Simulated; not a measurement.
This guess for In₇S is about to be relaxed.

```cif
data_structure
_symmetry_space_group_name_H-M 'P4/nmm:1'
_symmetry_Int_Tables_number 129
_cell_length_a 3.8000
_cell_length_b 3.8000
_cell_length_c 26.7000
_cell_angle_alpha 90.000
_cell_angle_beta 90.000
_cell_angle_gamma 90.000
_cell_volume 385.55
loop_
_atom_site_label
_atom_site_type_symbol
_atom_site_symmetry_multiplicity
_atom_site_Wyckoff_symbol
_atom_site_fract_x
_atom_site_fract_y
_atom_site_fract_z
_atom_site_occupancy
In1 In 2 c 0.00000 0.50000 0.53150 1
In2 In 2 c 0.50000 0.00000 0.59500 1
In3 In 2 c 0.00000 0.50000 0.78550 1
In4 In 2 c 0.50000 0.00000 0.72200 1
In5 In 2 c 0.00000 0.50000 0.95000 1
In6 In 2 c 0.00000 0.50000 0.15100 1
In7 In 2 c 0.50000 0.00000 0.34150 1
S1 S 2 c 0.00000 0.50000 0.05000 1
```

Method: DFT PBE, scalar-relativistic, plane waves, PAW. Cutoff 420 eV, Gaussian smearing, Γ-centred meshes. Cell and atoms relax first on a coarse mesh, the cell is then made exact in the group found at 0.06 to 0.08 Å, and last on a converged mesh; the steps can't lower the symmetry of their start. No spin polarisation.

A guess keeps its type if space group and coordination stay and the shape of the cell changes little (axis ratios within about 15 %, angles within 6°); the volume may change.

Problem. Does it keep its structure type, or change into something else?

Solution. It keeps its type. The symmetry stays P4/nmm (No. 129). The volume per atom grows by 12.6 %, from 24.1 to 27.1 Å³. The shortest distance goes from 2.67 Å (In–S) to 2.69 Å (In–S). The ratio c/a of the conventional cell changes by a factor of 0.91. Counting neighbours within 15 % of an atom's shortest distance, the start has In 1/5/9/10, S 6 and the end In 1/5/9/10, S 6.

The last run used an 8×8×2 mesh (in the run's order of axes) for its 16-atom cell and Gaussian smearing of 0.10 eV. A structure relaxed within its symmetry needn't be a true minimum.

In counts of neighbours, a slash parts the counts of unlike sites.

Of two of the runs behind this (PBE cell relaxation; inputs of 16 atoms), the shorter took 66 s of wall time and the longer 6.5 min, on one thread of Intel Xeon 6975P-C (Granite Rapids). Launch command: `dft run input.yaml --threads 1 --pin off --max-ram 2560MiB --backend cpu --events-out ev --progress --plain --runs-dir out`. The hosts were shared, so the times are rough. The program was a development build.
